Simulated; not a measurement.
# rocksalt-structured PaAs

Level of theory: DFT, PBE, scalar-relativistic, collinear spin; plane waves to 420 eV with PAW datasets, 10×10×10 k-mesh, Gaussian smearing of 0.05 eV. The datasets are the program's generated set soft_2.

```yaml
crystal:
  lattice:
    - [0.00000, 2.89431, 2.89431]
    - [2.89431, 0.00000, 2.89431]
    - [2.89431, 2.89431, 0.00000]
  atoms:
    - { symbol: Pa, position: [0.50000, 0.50000, 0.50000] }
    - { symbol: As, position: [0.00000, 0.00000, 0.00000] }
```

The cell was built from a prototype; rock salt is the usual structure of such lanthanide and actinide compounds.

Magnetic state: non-magnetic, site spin moments none.

The cell above was scaled in volume, its shape and atoms being fixed by the lattice's symmetry. Energies are counted from the cell above.

| V (Å³/atom) | ΔE (meV/atom) | P from the stress (GPa) |
| --- | --- | --- |
| 22.912 | 29.78 | 7.52 |
| 23.276 | 15.34 | 5.24 |
| 23.761 | 3.73 | 2.49 |
| 24.246 | 0.00 | 0.03 |
| 24.731 | 3.31 | -2.16 |
| 25.215 | 12.91 | -4.13 |
| 25.943 | 37.63 | -6.68 |
| 26.670 | 73.01 | -8.83 |

Question: Do the energies and the pressures agree? Compare −ΔE/ΔV between neighbouring points (1 meV/Å³ = 0.1602 GPa) with the mean of their pressures.

Answer: 
```csv
interval (Å³/atom),−ΔE/ΔV (GPa),mean P (GPa)
22.91 to 23.28,6.4,6.4
23.28 to 23.76,3.8,3.9
23.76 to 24.25,1.2,1.3
24.25 to 24.73,-1.1,-1.1
24.73 to 25.22,-3.2,-3.1
25.22 to 25.94,-5.4,-5.4
25.94 to 26.67,-7.8,-7.8
```
They differ by 0.04 GPa at most.

Question: What do the two routes give for V0, B0 and B0′?

Answer: A third-order Birch–Murnaghan fit of the energies: V0 = 24.25 Å³/atom, B0 = 116 GPa, B0′ = 4.7. A polynomial of P in ln V, with B = −dP/d ln V at P = 0: V0 = 24.25 Å³/atom, B0 = 116 GPa, B0′ = 4.6.

B0·V0 = 116.0 GPa × 24.25 Å³ = 17.56 eV/atom sets the scale: near the minimum ΔE ≈ ½ B0 V0 x², with x = V/V0 − 1, and a pressure of 1.2 GPa squeezes the volume by about 1 %. At the ends of the curve: x = −5.5 % predicts 26.7 meV/atom and the run gives 29.8; x = +10.0 % predicts 87.4 meV/atom and the run gives 73.0. The curve is steeper than the parabola on the compressed side and flatter on the expanded side: the bulk modulus rises with pressure.

These numbers lack spin–orbit coupling. The run is a metal.

Timing: 8 of the runs behind this (inputs of 2 atoms) needed 5.2 to 16 s of wall time each (median 5.5 s), on 2 threads of Arm Neoverse V1. Launch command: `dft run input.yaml --threads 2 --pin off --max-ram 3072MiB --backend cpu --events-out ev --progress --plain --runs-dir out`. The hosts were shared, so the times are rough. The program was a development build.
